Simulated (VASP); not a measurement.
A run of VASP 6.6.1 is set up as follows.

File INCAR:

```
SYSTEM = GaSb
PREC = Accurate ; ENCUT = 520
EDIFF = 1E-7 ; ISMEAR = 0
SIGMA = 0.03 ; LREAL = Auto
LASPH = .True. ; NELM = 100
ALGO = Fast ; ISIF = 2
LWAVE = .False. ; LCHARG = .False.
GGA = PE ; NBANDS = 86
```

File KPOINTS:

```
regular mesh
0
Gamma
  9 9 1
  0 0 0
```

Contents of POSCAR:

```
GaSb
1.0
    4.3941958007      0.0000000293      0.0000000000
   -2.1970979257      3.8054851779      0.0000000000
    0.0000000000      0.0000000000     28.7395395935
Ga Sb
8 8
Direct
    0.0000000000      0.0000000000      0.0001975873
    0.3333333333      0.6666666667      0.1256130865
    0.6666666667      0.3333333333      0.2503179670
    0.0000000000      0.0000000000      0.3751216460
    0.3333333333      0.6666666667      0.4999635442
    0.6666666667      0.3333333333      0.6248112882
    0.0000000000      0.0000000000      0.7496385567
    0.3333333333      0.6666666667      0.8745638426
    0.0000000000      0.0000000000      0.0942396556
    0.3333333333      0.6666666667      0.2190874205
    0.6666666667      0.3333333333      0.3438875847
    0.0000000000      0.0000000000      0.4687315684
    0.3333333333      0.6666666667      0.5935780611
    0.6666666667      0.3333333333      0.7183982892
    0.0000000000      0.0000000000      0.8431717588
    0.3333333333      0.6666666667      0.9686771261
```

Potentials or basis: VASP PAW PBE potentials, release 64 (Ga_d, Sb).

The run is started by

```console
$ cat potpaw_PBE.64/Ga_d/POTCAR potpaw_PBE.64/Sb/POTCAR > POTCAR
$ mpirun -np 1 vasp_std > vasp.out
```

Problem. Predict the largest force.

Solution. 0.011 eV/Å.

Problem. Estimate the band gap on the k mesh.

Solution. None (metal or under the smearing width).

Problem. What does it give for the pressure?

Solution. 0.0 GPa.

Stress tensor (GPa, compression positive):
```
-0.03  0.00  0.00
 0.00 -0.03  0.00
 0.00  0.00  0.06
```

Spin-orbit coupling is left out, which matters for the levels of Sb.

Time and hardware: the PBE single point behind this (16 atoms in its input) took 11 min on one MPI rank of Intel Xeon 6975P-C (Granite Rapids). The host was shared with other jobs, which can slow a run.
